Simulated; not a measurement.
# ZnSnN2: short molecular dynamics of a 16-atom cell, part 2 of 2

How do the atoms of ZnSnN2 (ordering on wurtzite) move when started on their sites? Runs: r2SCAN, 30 steps of 3 fs under a Langevin thermostat at 1700 K; PBE, 40 steps of 2 fs at constant energy, with velocities drawn for 2200 K. The cell is a 2×2×1 supercell of the structure relaxed with r2SCAN.

Plane waves. The steps go on from the part before.

### Step 5. Run 2: PBE

Contents of input.yaml:

```yaml
crystal:
  lattice:
    - [6.7769367386, 1.0e-10, 0.0]
    - [-3.3884683693, 5.8689993754, 0.0]
    - [0.0, 0.0, 5.4645745202]
  atoms:
    - { symbol: Zn, position: [0.1666666667, 0.3333333333, -0.0157691458] }
    - { symbol: Sn, position: [0.3333333333, 0.1666666667, 0.5141018759] }
    - { symbol: "N", position: [0.1666666667, 0.3333333333, 0.3685336929] }
    - { symbol: "N", position: [0.3333333333, 0.1666666667, 0.883133577] }
    - { symbol: Zn, position: [0.1666666667, 0.8333333333, -0.0157691458] }
    - { symbol: Sn, position: [0.3333333333, 0.6666666667, 0.5141018759] }
    - { symbol: "N", position: [0.1666666667, 0.8333333333, 0.3685336929] }
    - { symbol: "N", position: [0.3333333333, 0.6666666667, 0.883133577] }
    - { symbol: Zn, position: [0.6666666667, 0.3333333333, -0.0157691458] }
    - { symbol: Sn, position: [0.8333333333, 0.1666666667, 0.5141018759] }
    - { symbol: "N", position: [0.6666666667, 0.3333333333, 0.3685336929] }
    - { symbol: "N", position: [0.8333333333, 0.1666666667, 0.883133577] }
    - { symbol: Zn, position: [0.6666666667, 0.8333333333, -0.0157691458] }
    - { symbol: Sn, position: [0.8333333333, 0.6666666667, 0.5141018759] }
    - { symbol: "N", position: [0.6666666667, 0.8333333333, 0.3685336929] }
    - { symbol: "N", position: [0.8333333333, 0.6666666667, 0.883133577] }
kpoints:
  mp_grid: { grid: [3, 3, 2] }
hamiltonian:
  xc: pbe
scf:
  occupations: { method: fermi_dirac, width: 0.19 }
md:
  ensemble: nve
  temperature: 2200
  timestep: 2.0
  n_steps: 40
  initial_velocities: maxwell_boltzmann
  seed: 6738
```

Command:

```
> dft run input.yaml --threads 4 --pin off --max-ram 3686MiB --backend cpu --events-out ev --progress --plain --runs-dir out
```

Standard output (excerpt; [...] marks lines left out):

```text
Warning: md: disabling space-group detection — thermal motion breaks the input geometry's symmetry, so no spatial operation reduces the k-mesh or symmetrises the density; time reversal is kept, so that k and −k are solved as one point where they differ and the mesh holds both, and exact [...]
Warning: RAYON_NUM_THREADS=4 ignored (pool sized by the plan → 4); use --threads N
band count auto-derived: 91 (N_el = 144.0; filled up to band 72; 88 by the electrons, moments and atoms)
[...]
Pseudopotentials: kind: paw
Pseudopotential: Zn, paw, valence charge 12, recommended cutoff 420 eV (normal), Zn.paw
Pseudopotential: Sn, paw, valence charge 14, recommended cutoff 420 eV (normal), Sn.paw
Pseudopotential: N, paw, valence charge 5, recommended cutoff 420 eV (normal), N.paw
Functional definition: PBE
[...]
Crystal: 16 atoms, lattice volume = 217.347 Å³
Basis set: ecut = 420 eV, 4303 PW (Γ), exchange–correlation on 96×96×80 points (8 copies of the dense FFT grid, shifted against one another)
Bands: 91, of which v1, the nominal top of the filled ones, is band 72 counted from 1 (71 counted from 0)
Symmetry: 1 space group operations
k-points: 10 of 18 (time reversal used)
[...]
SCF iter   1: F=—  HF=-40442.281454 eV  |F-HF|=—  |Δ(HF+E_count)|=         —  Δρ=3.32e-3  dr2=3.34e-2  ethr=1.77e-3  ⟨swp⟩=6.4  Hψ=4176  notcnv=0  defer=4
[...]
md step     0: t =     0.00 fs  T =  2200.0 K  F+E_penalty+E_count = -40442.27673432 eV  E_kin = 4.265580 eV  conserved = -40438.01115436 eV  (9 SCF iters)
[...]
md step     1: t =     2.00 fs  T =  2142.1 K  F+E_penalty+E_count = -40442.16337614 eV  E_kin = 4.153283 eV  conserved = -40438.01009290 eV  (10 SCF iters)
[...]
SCF iter   3: F=—  HF=-40441.864186 eV  |F-HF|=—  |Δ(HF+E_count)|=   1.48e-3  Δρ=1.23e-3  dr2=2.57e-3  ethr=6.76e-6  ⟨swp⟩=2.2  Hψ=1060  notcnv=0
```

### Step 6. More of the same log: nve at 2200 K

Output, continued (excerpt; [...] marks lines left out):

```text
SCF iter   4: F=—  HF=-40441.863733 eV  |F-HF|=—  |Δ(HF+E_count)|=   4.53e-4  Δρ=2.58e-4  dr2=1.42e-4  ethr=1.78e-6  ⟨swp⟩=2.0  Hψ=1379  notcnv=0
[...]
md step     2: t =     4.00 fs  T =  1989.0 K  F+E_penalty+E_count = -40441.86378078 eV  E_kin = 3.856516 eV  conserved = -40438.00726489 eV  (10 SCF iters)
[...]
md step    11: t =    22.00 fs  T =   960.9 K  F+E_penalty+E_count = -40439.86114757 eV  E_kin = 1.863015 eV  conserved = -40437.99813229 eV  (5 SCF iters)
[...]
md step    20: t =    40.00 fs  T =   745.2 K  F+E_penalty+E_count = -40439.43879831 eV  E_kin = 1.444868 eV  conserved = -40437.99392985 eV  (8 SCF iters)
[...]
md step    29: t =    58.00 fs  T =   947.5 K  F+E_penalty+E_count = -40439.83728122 eV  E_kin = 1.837118 eV  conserved = -40438.00016292 eV  (4 SCF iters)
[...]
md step    40: t =    80.00 fs  T =   958.0 K  F+E_penalty+E_count = -40439.85274048 eV  E_kin = 1.857561 eV  conserved = -40437.99517995 eV  (8 SCF iters)
SCF converged after 8 iterations
Free energy (F): -40439.852740 eV
[...]
E sigma→0 (E₀):  -40439.759585 eV
Entropy (-TS):   -0.186312 eV (-11.644 meV/atom)
Fermi energy:    10.654353 eV
[...]
--- Forces (eV/Å), atoms counted from 1 ---
  atom   1  Zn    -0.11539189    -0.28074505     0.16954043
  atom   2  Sn    -0.21316850     1.74163862    -0.27304966
  atom   3  N      2.00233549    -0.63515585    -1.09810161
  atom   4  N      0.51979793     0.12919200     0.08718007
  atom   5  Zn     0.31432602    -1.32863159     0.28829127
  atom   6  Sn     0.32978954    -1.68053936     1.79323512
  atom   7  N     -0.47378960    -0.66269566    -1.29695590
  atom   8  N     -0.13454602     3.01674176    -1.23407059
[...]
--- MD trajectory: 40 steps, t = 0.0 → 80.0 fs ---
  final state: T = 958.0 K   F+E_penalty+E_count = -40439.85274048 eV   E_kin = 1.857561 eV
  conserved energy: peak-to-peak 2.189e-2 eV (1.368e-3 eV/atom) over 80.0 fs
```

Run time: 5 min. Hardware: 4 threads of Arm Neoverse N1, shared host; peak memory 0.89 GiB.

### Step 7. Frames and traces

The trajectory, every 2 steps (energies from step 0); msd is the mean square displacement from the start, the centre of mass held:

| time (fs) | T (K) | potential energy change (meV/atom) | total energy change (meV/atom) | msd Zn (Å²) | msd N (Å²) | msd Sn (Å²) |
| --- | --- | --- | --- | --- | --- | --- |
| 0.0 | 2200 | 0.0 | 0.00 | 0.000 | 0.000 | 0.000 |
| 4.0 | 1989 | 25.8 | 0.24 | 0.001 | 0.007 | 0.001 |
| 8.0 | 1506 | 85.0 | 0.87 | 0.004 | 0.023 | 0.002 |
| 12.0 | 1054 | 140.3 | 1.35 | 0.008 | 0.040 | 0.005 |
| 16.0 | 864 | 163.2 | 1.26 | 0.014 | 0.051 | 0.008 |
| 20.0 | 904 | 158.0 | 0.94 | 0.022 | 0.054 | 0.011 |
| 24.0 | 1016 | 144.2 | 0.71 | 0.031 | 0.051 | 0.014 |
| 28.0 | 1070 | 137.5 | 0.62 | 0.041 | 0.046 | 0.017 |
| 32.0 | 1008 | 145.1 | 0.70 | 0.051 | 0.043 | 0.020 |
| 36.0 | 866 | 162.6 | 0.92 | 0.060 | 0.041 | 0.023 |
| 40.0 | 745 | 177.4 | 1.08 | 0.069 | 0.040 | 0.025 |
| 44.0 | 725 | 179.8 | 1.06 | 0.075 | 0.038 | 0.026 |
| 48.0 | 806 | 169.9 | 0.92 | 0.081 | 0.036 | 0.027 |
| 52.0 | 917 | 156.1 | 0.70 | 0.084 | 0.035 | 0.027 |
| 56.0 | 963 | 150.5 | 0.60 | 0.087 | 0.037 | 0.027 |
| 60.0 | 918 | 156.2 | 0.83 | 0.088 | 0.042 | 0.027 |
| 64.0 | 883 | 160.5 | 0.98 | 0.087 | 0.047 | 0.026 |
| 68.0 | 927 | 155.1 | 0.80 | 0.086 | 0.051 | 0.026 |
| 72.0 | 972 | 149.4 | 0.67 | 0.083 | 0.055 | 0.026 |
| 76.0 | 963 | 150.7 | 0.80 | 0.080 | 0.057 | 0.026 |
| 80.0 | 958 | 151.5 | 1.00 | 0.076 | 0.058 | 0.027 |

time (fs), T (K) and a bar:
```
      0.0       2200 ##############################
      4.0       1989 ##########################
      6.0       1765 #####################
     10.0       1256 ###########
     14.0        922 ####
     18.0        865 ###
     20.0        904 ####
     24.0       1016 ######
     28.0       1070 #######
     32.0       1008 ######
     34.0        941 ####
     38.0        796 ##
     42.0        721 
     46.0        756 #
     48.0        806 ##
     52.0        917 ####
     56.0        963 #####
     60.0        918 ####
     62.0        891 ###
     66.0        898 ####
     70.0        955 #####
     74.0        973 #####
     76.0        963 #####
     80.0        958 #####
```

Pair distribution over the second half of the run:

| r (Å) | g Zn–N | g Sn–N |
| --- | --- | --- |
| 0.68 | 0.00 | 0.00 |
| 0.84 | 0.00 | 0.00 |
| 1.00 | 0.00 | 0.00 |
| 1.16 | 0.00 | 0.00 |
| 1.32 | 0.00 | 0.00 |
| 1.48 | 0.00 | 0.00 |
| 1.64 | 0.00 | 0.00 |
| 1.80 | 1.32 | 0.20 |
| 1.96 | 5.99 | 4.29 |
| 2.12 | 3.77 | 6.84 |
| 2.28 | 0.86 | 1.18 |
| 2.44 | 0.33 | 0.01 |
| 2.60 | 0.25 | 0.00 |

First peaks of g(r) (not always the tallest), and, where a minimum follows, the mean number of second-named atoms round a first-named one up to the next minimum:

| pair | peak (Å) | height | minimum (Å) | neighbours |
| --- | --- | --- | --- | --- |
| Zn–N | 1.96 | 6.0 | - | - |
| Sn–N | 2.04 | 7.5 | - | - |

### Step 8. Positions and forces

Extended XYZ, with forces in eV/Å:

```xyz
16
Lattice="6.777 0.000 0.000 -3.388 5.869 0.000 0.000 0.000 5.465" Properties=species:S:1:pos:R:3:forces:R:3 pbc="T T T" time_fs=14.0 T=922 dE=2.4991
Zn   -0.060    1.871   -0.006    0.280    1.540    0.574
Sn    1.717    0.997    2.790   -0.942    1.012    0.152
N    -0.176    2.032    2.156    2.895   -0.300   -2.466
N     1.558    1.155    4.784    1.414   -1.332    0.426
Zn   -1.667    4.863   -0.055   -0.365    0.332   -0.137
Sn   -0.065    3.925    2.818    2.281    1.163   -1.367
N    -1.681    4.953    2.114   -0.875   -0.564   -1.530
N     0.059    4.121    4.743   -0.490   -0.555    1.678
Zn    3.376    1.896   -0.055   -0.179   -0.674   -0.925
Sn    5.090    1.060    2.880   -1.783   -3.190   -3.610
N     3.419    1.832    1.855   -0.213    0.569    1.881
N     5.168    1.057    4.739   -1.225   -0.621    3.540
Zn    1.752    4.965   -0.191    0.333   -0.385   -0.191
Sn    3.420    3.833    2.773   -1.178    0.558   -0.076
N     1.762    4.760    1.733   -0.353    0.619    3.192
N     3.411    3.735    4.861    0.398    1.827   -1.142
16
Lattice="6.777 0.000 0.000 -3.388 5.869 0.000 0.000 0.000 5.465" Properties=species:S:1:pos:R:3:forces:R:3 pbc="T T T" time_fs=26.0 T=1056 dE=2.2281
Zn   -0.102    1.831    0.074    1.602    1.594   -0.102
Sn    1.725    1.024    2.774   -1.491    0.052    0.826
N    -0.075    2.054    2.061    0.656   -0.913   -0.268
N     1.568    1.179    4.794    0.666   -1.041    0.083
Zn   -1.651    4.847   -0.031   -0.810    0.518   -0.260
Sn   -0.094    3.950    2.812    2.387    1.287    0.061
N    -1.746    4.956    2.054   -0.100   -0.344   -0.910
N     0.063    4.236    4.819   -0.252   -1.123   -0.586
Zn    3.361    1.832   -0.047   -0.521    0.358   -0.827
Sn    5.080    1.095    2.903    0.583   -2.820   -0.476
N     3.426    1.785    1.887   -0.073    0.813    1.092
N     5.118    1.068    4.952   -1.233   -0.308   -1.439
Zn    1.809    5.019   -0.282    0.497   -1.402    1.038
Sn    3.434    3.772    2.742   -1.364    1.328    0.009
N     1.783    4.716    1.782   -0.624    0.971    1.997
N     3.466    3.749    4.793    0.076    1.031   -0.239
16
Lattice="6.777 0.000 0.000 -3.388 5.869 0.000 0.000 0.000 5.465" Properties=species:S:1:pos:R:3:forces:R:3 pbc="T T T" time_fs=40.0 T=745 dE=2.8379
Zn   -0.116    1.823    0.154    0.762    0.610   -2.905
Sn    1.712    1.054    2.769   -1.187   -2.070    1.436
N     0.120    2.000    1.948   -1.630    0.729    2.595
N     1.644    1.083    4.816   -1.005   -0.409   -0.168
Zn   -1.654    4.843   -0.013   -0.547    0.603   -1.197
Sn   -0.095    3.995    2.804    1.109    0.131    0.218
N    -1.827    4.922    1.896    0.835    0.208    1.329
N     0.049    4.232    4.850    0.475   -1.297   -0.887
Zn    3.327    1.770   -0.056   -1.243    1.695    0.227
Sn    5.077    1.093    2.920    2.176   -2.523    0.251
N     3.425    1.821    2.031    0.005    0.009   -1.329
N     4.965    1.048    5.063    2.056    0.130   -2.035
Zn    1.887    5.044   -0.362    0.031   -1.980    1.265
Sn    3.431    3.722    2.705   -0.959    3.074    0.298
N     1.732    4.790    2.072   -0.252    1.311   -0.154
N     3.532    3.886    4.698   -0.626   -0.220    1.057
16
Lattice="6.777 0.000 0.000 -3.388 5.869 0.000 0.000 0.000 5.465" Properties=species:S:1:pos:R:3:forces:R:3 pbc="T T T" time_fs=54.0 T=953 dE=2.4271
Zn   -0.103    1.836    0.165    0.717    0.963   -1.536
Sn    1.683    1.053    2.786    0.015   -2.302    1.302
N     0.101    2.026    2.099   -2.000    0.727   -0.254
N     1.613    0.934    4.821   -0.449    0.421    0.058
Zn   -1.670    4.854   -0.027    0.717    0.047   -1.207
Sn   -0.079    4.044    2.798    0.135   -0.285    0.056
N    -1.810    4.910    1.891    0.481    0.298    1.324
N     0.081    4.062    4.789   -0.010   -0.667    1.065
Zn    3.264    1.751   -0.062    0.225    1.021    0.025
Sn    5.105    1.054    2.940    1.196    0.242   -0.699
N     3.423    1.852    2.026   -0.102   -0.799   -1.121
N     5.015    1.049    4.930    0.381    0.407    0.484
Zn    1.964    5.015   -0.407   -1.312   -0.997    1.004
Sn    3.412    3.721    2.675   -0.824    4.003    1.178
N     1.665    5.011    2.349    1.125   -1.415   -1.705
N     3.525    3.988    4.712   -0.297   -1.664    0.027
16
Lattice="6.777 0.000 0.000 -3.388 5.869 0.000 0.000 0.000 5.465" Properties=species:S:1:pos:R:3:forces:R:3 pbc="T T T" time_fs=66.0 T=898 dE=2.5393
Zn   -0.076    1.869    0.136    0.652    1.289   -0.463
Sn    1.656    1.025    2.816   -0.645   -0.057    0.165
N    -0.095    2.115    2.228    1.487   -0.754   -1.857
N     1.535    0.845    4.829    0.470    0.919    0.219
Zn   -1.670    4.865   -0.065    0.834   -0.950   -0.151
Sn   -0.061    4.082    2.796    0.703   -0.484    1.296
N    -1.748    4.931    2.019   -0.592    0.325   -0.640
N     0.114    3.847    4.822   -0.126    0.663    0.704
Zn    3.212    1.759   -0.067    0.839    0.628   -0.627
Sn    5.144    1.022    2.948   -0.845    2.406   -1.596
N     3.409    1.812    1.913   -0.332    0.326    0.901
N     5.116    1.081    4.856   -1.294   -0.554    2.512
Zn    2.002    4.966   -0.421   -2.169    0.084    1.111
Sn    3.386    3.767    2.662   -0.159    1.419    0.877
N     1.708    5.057    2.414    0.600   -3.350   -2.272
N     3.490    3.913    4.742    0.575   -1.910   -0.181
16
Lattice="6.777 0.000 0.000 -3.388 5.869 0.000 0.000 0.000 5.465" Properties=species:S:1:pos:R:3:forces:R:3 pbc="T T T" time_fs=80.0 T=958 dE=2.4240
Zn   -0.029    1.937    0.090   -0.115   -0.281    0.170
Sn    1.617    0.992    2.855   -0.213    1.742   -0.273
N    -0.159    2.146    2.166    2.002   -0.635   -1.098
N     1.497    0.842    4.863    0.520    0.129    0.087
Zn   -1.650    4.852   -0.116    0.314   -1.329    0.288
Sn   -0.031    4.117    2.813    0.330   -1.681    1.793
N    -1.741    4.982    2.096   -0.474   -0.663   -1.297
N     0.138    3.706    4.923   -0.135    3.017   -1.234
Zn    3.173    1.786   -0.087    0.788   -0.081   -0.164
Sn    5.176    1.011    2.939   -2.077   -0.238    0.040
N     3.360    1.795    1.892    0.052    0.418    1.712
N     5.092    1.039    5.001   -0.625   -1.371   -0.914
Zn    1.993    4.908   -0.407   -0.975   -0.473    1.425
Sn    3.358    3.837    2.661    2.904   -2.546    1.386
N     1.794    4.826    2.228   -2.275    2.776   -1.538
N     3.499    3.630    4.755   -0.022    1.216   -0.382
```

### Step 9. Outcome

This closing draws on all 2 parts.

```
                                    quantity                                     value
                               run 1: length               21 steps of 3 fs, cut short
     run 1: temperature, first and last step                           1594 and 1228 K
             run 1: temperature, second half           mean 1076 K, from 852 to 1317 K
        run 1: potential energy, second half  +149 meV/atom from this run's first step
run 1: mean square displacement, second half            Zn 0.066, N 0.046, Sn 0.041 Å²
                               run 2: length                          40 steps of 2 fs
     run 2: temperature, first and last step                            2200 and 958 K
             run 2: temperature, second half             mean 890 K, from 721 to 973 K
        run 2: potential energy, second half  +160 meV/atom from this run's first step
   run 2: largest change of the total energy                             1.37 meV/atom
run 2: mean square displacement, second half            Zn 0.082, N 0.045, Sn 0.026 Å²
```

Run 1: Against a set 1700 K the second half averages 1076 K with a spread of 153 K (in equilibrium 16 atoms would scatter by about 347 K, over a far longer run); 149 meV/atom has gone into potential energy, and a thermostat that acts over some 100 fs has not made it up in 63 fs. No atom gets farther than 0.37 Å from its start, with the drift of the whole removed, against a typical distance of 2.0 Å between sites at the start. Run 2: The temperature starts at 2200 K and averages 890 K in the second half, where it ranges from 721 to 973 K. The total energy strays from its start by at most 1.37 meV/atom, 1.1 % of the mean kinetic energy, so a step of 2 fs is short enough over this time. No atom gets farther than 0.46 Å from its start, with the drift of the whole removed, against a typical distance of 2.0 Å between sites at the start. Averages from a run of 80 fs with 16 atoms are rough.
